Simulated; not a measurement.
input.yaml

```yaml
crystal:
  lattice:
    - [-2.0506140671, 2.0506140671, 2.0506140671]
    - [2.0506140671, -2.0506140671, 2.0506140671]
    - [2.0506140671, 2.0506140671, -2.0506140671]
  atoms:
    - { symbol: La, position: [0.0, 0.0, 0.0] }
hamiltonian:
  xc: lda
  pseudopotentials:
    kind: paw
    paw:
      La: "pseudopotentials/La.paw"
basis:
  ecutwfc: 420
  fft_grid_basis: typed
kpoints:
  mp_grid: { grid: [12, 12, 12], shift: [0, 0, 0] }
magnetization:
  spin_polarized: false
scf:
  occupations: { method: fermi_dirac, width: 0.1 }
  lower_state_search: "off"
output:
  stress: true
  write_density: true
  write_potential: true
  elf: true
  volumetric_format: npy
```

Terminal output

```
Warning: the record states the generating functional pbe (its physics header spells it `PBE`), which answers neither for hamiltonian.xc's functional nor for the lda family's — results may be inconsistent (PPs are generated against a specific XC)
Engine: dft, x86_64-unknown-linux-gnu
Pseudopotentials: kind: paw
Pseudopotential: La, paw, valence charge 11, recommended cutoff 420 eV (normal) 
Functional definition: SPW92
  exchange = slater_x
  correlation = pw_c
Crystal: 1 atoms, lattice volume = 34.491 Å³
Basis set: ecut = 420 eV, 675 PW (Γ)
Bands: 10, of which v1, the nominal top of the filled ones, is band 6 counted from 1 (5 counted from 0)
Symmetry: 48 space group operations
Space group: Im-3m (ITA 229), of the structure as read, at distance tolerance 3.3e-5 Å
k-points: 72 of 1728
Non-local potential: La, projectors of the file, l = 0: 3, l = 1: 2, l = 2: 2, l = 3: 3
PAW form: soft (Blöchl's): semilocal exchange-correlation on the pseudo side does not see the compensation charge
PAW frozen core: La, regenerated for the run's functional, and the local potential with it (the file was generated under x = pbe(κ = 0.804, μ = 0.2195149727645171), c = pbe(β = 0.06672455060314922))
PAW one-centre angular grid: La, 590 points (default); XC on 64 Gauss nodes
Initial density: superposition of atomic densities (neutral atoms: chi_scale 0, normalization atom), corrected by the library's trained network
Initial wavefunctions: pseudopotential atomic-orbital guess
Functional: x = slater, c = lda
SCF iter   1: F=—  HF=-6076.039524 eV  |F-HF|=—  |Δ(HF+E_count)|=         —  Δρ=3.94e-3  dr2=2.77e-3  ethr=1.77e-3  ⟨swp⟩=4.8  Hψ=3503  notcnv=0
SCF iter   2: F=—  HF=-6076.039069 eV  |F-HF|=—  |Δ(HF+E_count)|=   4.55e-4  Δρ=2.01e-3  dr2=7.12e-4  ethr=2.52e-5  ⟨swp⟩=2.0  Hψ=2014  notcnv=0
SCF iter   3: F=—  HF=-6076.039230 eV  |F-HF|=—  |Δ(HF+E_count)|=   1.61e-4  Δρ=3.81e-4  dr2=3.29e-5  ethr=6.48e-6  ⟨swp⟩=3.0  Hψ=1310  notcnv=0
SCF iter   4: F=—  HF=-6076.039250 eV  |F-HF|=—  |Δ(HF+E_count)|=   1.98e-5  Δρ=6.95e-5  dr2=1.85e-6  ethr=2.99e-7  ⟨swp⟩=1.8  Hψ=1048  notcnv=0
SCF iter   5: F=—  HF=-6076.039249 eV  |F-HF|=—  |Δ(HF+E_count)|=   1.44e-7  Δρ=2.07e-5  dr2=1.28e-7  ethr=1.69e-8  ⟨swp⟩=2.0  Hψ=980  notcnv=0
SCF iter   6: F=-6076.039249 eV  HF=-6076.039249 eV  |F-HF|=7.16e-10  |Δ(HF+E_count)|=   3.28e-8  Δρ=1.99e-6  dr2=1.61e-9  ethr=9.09e-10  ⟨swp⟩=7.8  Hψ=4211  notcnv=0
SCF 1 converged in 6 iterations: F = -6076.039249 eV  dr2 = 1.61e-9
SCF converged after 6 iterations
Free energy (F): -6076.039249 eV
Harris-Foulkes:  -6076.039249 eV  (|F-HF|=7.16e-10)
Internal energy: -6075.954167 eV  (E = F + TS)
E sigma→0 (E₀):  -6075.996708 eV
Entropy (-TS):   -0.085083 eV (-85.083 meV/atom)
Fermi energy:    11.715994 eV
--- Per-component energies (eV) ---
  E_band       = -36.390992
  E_kinetic    = 194.413658
  E_local      = -312.945639  (includes V_loc(G=0)·N_el)
  E_nonlocal   = 98.533914
  E_hartree    = 98.954919
  E_xc         = -138.798327
  E_vxc        = -148.002590  (∫ρ·V_xc dr)
  E_paw        = -5243.393279  (= ΣΔE_a)
  E_vpaw       = -66.299484  (= ΣTr[D̂ρ^β])
  E_aug_tail   = -0.000000  (compensation charges beyond the density's cutoff)
  E_ewald      = -773.042128
  E_core_change = 0.322716  (= ΣΔE_core)
  E_smearing   = -0.085083  (= −TS)
  E_closure    = 0.000000  (closes the sum)
  Σ components = -6076.039249   (vs F -6076.039249, Δ=0.00e0)
--- Stress (GPa, compression-positive) ---
       -1.024209      -0.000000       0.000000
        0.000000      -1.024209       0.000000
       -0.000000       0.000000      -1.024209
  P = ⅓ Tr σ = -1.0242 GPa (-10.242 kbar)
--- Band table (eV; the first three rows and the last of 72) ---
  k-point 0: bands = ["-21.0831", "-3.8014", "-3.8014", "-3.8014", "8.5688", "13.1785", "13.1785", "13.1785", "13.2679", "13.2679"]
  k-point 1: bands = ["-21.0652", "-3.9349", "-3.8397", "-3.8033", "8.8143", "12.8456", "12.8586", "13.1712", "13.3332", "13.4960"]
  k-point 2: bands = ["-21.0156", "-4.2821", "-3.9424", "-3.8084", "9.4292", "12.4482", "12.4595", "13.1574", "13.4368", "13.6271"]
  k-point 71: bands = ["-20.6125", "-4.9526", "-4.9526", "-4.9526", "9.6496", "9.6496", "13.3362", "13.5471", "13.5471", "13.5471"]
```

Time and hardware: the run behind this took 1.4 s of wall time on 2 threads of Intel Xeon Platinum 8259CL (Skylake/Cascade Lake). The host was shared, and the program was a development build.
